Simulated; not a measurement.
Theory: DFT PBE, scalar-relativistic, plane waves, PAW. Settings: cutoff 420 eV, Γ-centred meshes spaced at most about 0.3 Å⁻¹, and about 0.25 Å⁻¹ or finer for metals (2π included), Gaussian smearing. No spin polarisation in the final relaxations.

All energies are static (0 K, no zero-point motion). All come from trial cells, and lower structures may exist.

Question: Order these relaxed structures of NiHgP by energy, lowest first, with the energy over the lowest of them.
A.

```xyz
6
Lattice="4.6073 0.0000 0.0000 -2.3036 3.9900 0.0000 0.0000 0.0000 5.3075" Properties=species:S:1:pos:R:3 pbc="T T T"
Ni    0.0000    2.6600    3.9806
Ni    2.3036    1.3300    1.3269
Hg    0.0000    2.6600    1.3269
Hg    2.3036    1.3300    3.9806
P     0.0000    0.0000    0.0000
P     0.0000    0.0000    2.6537
```

B.

```xyz
3
Lattice="3.8528 0.0000 0.0000 0.0000 3.8528 0.0000 0.0000 0.0000 4.1978" Properties=species:S:1:pos:R:3 pbc="T T T"
Ni    1.9264    1.9264    2.0989
Hg    0.0000    0.0000    0.0000
P     1.9264    1.9264    0.0000
```

C.

```xyz
3
Lattice="-2.0808 2.6097 2.7883 2.0808 -2.6097 2.7883 2.0808 2.6097 -2.7883" Properties=species:S:1:pos:R:3 pbc="T T T"
Ni    0.0000    0.0000    0.0000
Hg    0.0000    2.6097    0.0000
P     2.0808    0.0000    0.0000
```

Answer: C (0 meV/atom), B (91 meV/atom), A (289 meV/atom). Forms: C Immm; B P4/mmm; A P6_3/mmc. Counting P atoms around Hg and Ni (those within 1.25 times the shortest such distance or 1.15 times the sum of covalent radii; a plus sign parts nearer from farther groups; the shortest distance is added where it is long for a bond): C has Ni 2, Hg 2+4; B has Ni 2, Hg 4; A has Ni 6 from 3.0 Å, Hg 6 from 3.0 Å. Even the lowest lies +0.25 eV/atom against the elements.

These runs have no spin–orbit coupling, which can matter for Hg. Trial moments died out on the coarse mesh in Immm, P4/mmm and P6_3/mmc; another magnetic start might hold. Cells relaxed within their symmetry can be saddle points. Some candidate types were left out of the draw beforehand, so a known form may be missing.

Wall times with 3 to 6 atoms in the input, where recorded: PBE single point (3 runs), 9.4 to 54 s each; PBE cell relaxation (3 runs), 59 s to 3.4 min each. They ran on one thread of Arm Neoverse V1. Launch command: `dft run input.yaml --threads 1 --pin off --max-ram 2560MiB --backend cpu --events-out ev --progress --plain --runs-dir out`. The times give a sense of scale, and aren't a controlled comparison. The hosts were shared with other jobs. The program was a development build.
